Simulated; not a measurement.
# Structures of ScMo3: which is lowest?

Plane-wave DFT with scalar-relativistic PAW potentials, cutoff 420 eV, Γ-centred meshes chosen by cell and gap, Gaussian smearing with energies taken to zero width. Every cell was relaxed (cell and atoms) in a run of its own, within the symmetry of its start. Functional: PBE.

Relaxed structures (starts from databases or built by putting these elements on another compound's sites):
A. Pm-3m, 4 atoms in the computed cell, a = 4.095 Å; sites (symmetry × multiplicity) Sc m-3m × 1, Mo 4/mm.m × 3; start: built
B. P4/mmm, 4 atoms in the computed cell, a = 4.575 Å, c = 3.173 Å; sites (symmetry × multiplicity) Sc 4/mmm × 1, Mo 4/mmm × 1 + mmm. × 2; start: built
C. Fm-3m, 4 atoms in the computed cell, a = 6.425 Å; sites (symmetry × multiplicity) Sc m-3m × 4, Mo -43m × 8 + m-3m × 4; start: built

Question: Rank them by energy. Could pressure change the order?

Answer:
```tsv
structure	group	E − E(lowest) (meV/atom)	V (Å³/atom)	gap on mesh (eV)
C	Fm-3m	0.0	16.58	0.00
B	P4/mmm	45	16.60	0.00
A	Pm-3m	366	17.17	0.00
```

C is lowest, 45 meV/atom under B. The two lowest differ in volume by under 3 %, too little for a first-order estimate of what pressure does to that pair (other pairs aren't weighed here); with rigid cells even 3 % in favour of the higher one would need about 15 GPa. Other structures may lie lower than all of these, and vibrations aren't counted.

Time and hardware: 3 timed runs behind this (PBE cell relaxation; inputs of 4 atoms) took 38 to 86 s of wall time each, on one thread of Arm Neoverse V1. Launch command: `dft run input.yaml --threads 1 --pin off --max-ram 2560MiB --backend cpu --events-out ev --progress --plain --runs-dir out`. The hosts were shared with other jobs. The program was a development build.
